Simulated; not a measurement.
# What a trial cell of ZrMo₃C relaxes into

The calculation used DFT PBE, scalar-relativistic, plane waves, PAW. Cutoff 420 eV, Gaussian smearing, Γ-centred meshes. Cell and atoms relax first on a coarse mesh, the cell is then made exact in the group found at 0.06 to 0.08 Å, and last on a converged mesh; the steps can't lower the symmetry of their start. No spin polarisation.

This trial cell of ZrMo₃C was written down by chemical analogy (P4/mmm, No. 123). Its size is a guess.

```yaml
crystal:
  lattice:
    - [3.20000, 0.00000, 0.00000]
    - [0.00000, 3.20000, 0.00000]
    - [0.00000, 0.00000, 7.76000]
  atoms:
    - { symbol: Zr, position: [0.00000, 0.00000, 0.00000] }
    - { symbol: Mo, position: [0.50000, 0.50000, 0.73000] }
    - { symbol: Mo, position: [0.50000, 0.50000, 0.27000] }
    - { symbol: Mo, position: [0.00000, 0.00000, 0.50000] }
    - { symbol: C, position: [0.50000, 0.50000, 0.00000] }
```

Formation energies are uncorrected and refer to the elements' standard structures at the same level.

Task: Which structure results?

Result: The symmetry stays P4/mmm (No. 123). The volume per atom shrinks by 4.9 %, from 15.9 to 15.1 Å³. The shortest distance goes from 2.10 Å (Mo–C) to 2.04 Å (Mo–C). The ratio c/a of the conventional cell changes by a factor of 0.88. Conventional cell: a = 3.283 Å, c = 7.009 Å. Around Zr lie 4 C at 2.32 Å, 8 Mo at 3.09 Å, 4 Zr at 3.28 Å and 2 Mo at 3.50 Å; Mo on a site of symmetry 4mm has 1 C at 2.04 Å, 4 Mo at 2.74 Å, 1 Mo at 2.92 Å, 4 Zr at 3.09 Å and 4 Mo at 3.28 Å; around Mo on a site of symmetry 4/mmm lie 8 Mo at 2.74 Å, 4 Mo at 3.28 Å and 2 Zr at 3.50 Å; C is surrounded by 2 Mo at 2.04 Å and 4 Zr at 2.32 Å.

```cif
data_structure
_symmetry_space_group_name_H-M 'P4/mmm'
_symmetry_Int_Tables_number 123
_cell_length_a 3.2830
_cell_length_b 3.2830
_cell_length_c 7.0093
_cell_angle_alpha 90.000
_cell_angle_beta 90.000
_cell_angle_gamma 90.000
_cell_volume 75.55
loop_
_atom_site_label
_atom_site_type_symbol
_atom_site_symmetry_multiplicity
_atom_site_Wyckoff_symbol
_atom_site_fract_x
_atom_site_fract_y
_atom_site_fract_z
_atom_site_occupancy
Zr1 Zr 1 a 0.00000 0.00000 0.00000 1
Mo1 Mo 2 h 0.50000 0.50000 0.70856 1
Mo2 Mo 1 b 0.00000 0.00000 0.50000 1
C1 C 1 c 0.50000 0.50000 0.00000 1
```

Task: How does it come out in energy, and is it a metal?

Result:

* Formation energy: −0.25 eV/atom
* Gap on the 10×10×6 mesh of the 5-atom cell: 0 eV (a metal)

The last run used Gaussian smearing of 0.10 eV. The reference form of C is held partly by dispersion forces, which this level lacks. Symmetry constrained the relaxation, so the result can be a saddle point. Another cell of the same search, in P4/nmm, lies 37 meV/atom lower, so this cell isn't the stable form at this level.

Wall times, where recorded: PBE single point (5 atoms), 35 s; PBE cell relaxation (3 runs, 5 to 10 atoms), 30 s to 8 min each. They ran on one thread of Intel Xeon at 2.5 GHz (Skylake/Cascade Lake). Launch command: `dft run input.yaml --threads 1 --pin off --max-ram 2560MiB --backend cpu --events-out ev --progress --plain --runs-dir out`. Each time covers all that its run computed. The hosts were shared with other jobs. The program was a development build.
